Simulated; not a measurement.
This run works on a generated trial structure, not on a known crystal.

Input and command of a plane-wave DFT calculation:

```yaml
crystal:
  lattice:
    - [-2.63584496, 2.63584496, 4.33618497]
    - [2.63584496, -2.63584496, 4.33618497]
    - [2.63584496, 2.63584496, -4.33618497]
  atoms:
    - { symbol: Ba, position: [0.875, 0.125, 0.75] }
    - { symbol: Ba, position: [0.125, 0.875, 0.25] }
    - { symbol: Li, position: [0.5, 0.5, 0.5] }
    - { symbol: Li, position: [0.5, 0.0, 0.0] }
    - { symbol: Al, position: [0.5, 0.5, 0.0] }
    - { symbol: Al, position: [0.0, 0.5, 0.5] }
    - { symbol: H, position: [0.5, 0.5, 0.75200881] }
    - { symbol: H, position: [0.5, 0.25200881, 0.0] }
    - { symbol: H, position: [0.24799119, 0.74799119, 0.74799119] }
    - { symbol: H, position: [0.75200881, 0.5, 0.5] }
    - { symbol: H, position: [0.5, 0.5, 0.24799119] }
    - { symbol: H, position: [0.5, 0.74799119, 0.0] }
    - { symbol: H, position: [0.75200881, 0.25200881, 0.25200881] }
    - { symbol: H, position: [0.24799119, 0.5, 0.5] }
basis:
  ecutwfc: 420
kpoints:
  mp_grid: { grid: [6, 6, 6] }
hamiltonian:
  xc: pbe
scf:
  occupations: { method: gaussian, width: 0.1 }
  lower_state_search: "off"
output:
  forces: true
  stress: true
  eigenvalues: true
relax:
  adjacent_minimum: "off"
  f_tol: 0.04
  max_steps: 70
  cell: { stress_tol: 0.4 }
```

```bash
dft run input.yaml --threads 1 --pin off --max-ram 2560MiB --backend cpu --events-out ev --progress --plain --runs-dir out
```

Processor: Arm Neoverse V1, 1 thread, on a host shared with other jobs.

**Question.** How long does it run, and how much memory does it take?

**Answer.** About 4.2 min, peak memory 0.58 GiB. It solves 34 bands at 46 k points (after reduction by symmetry) with about 3633 plane waves (on the last cell), in 89 SCF iterations over 15 ionic steps.
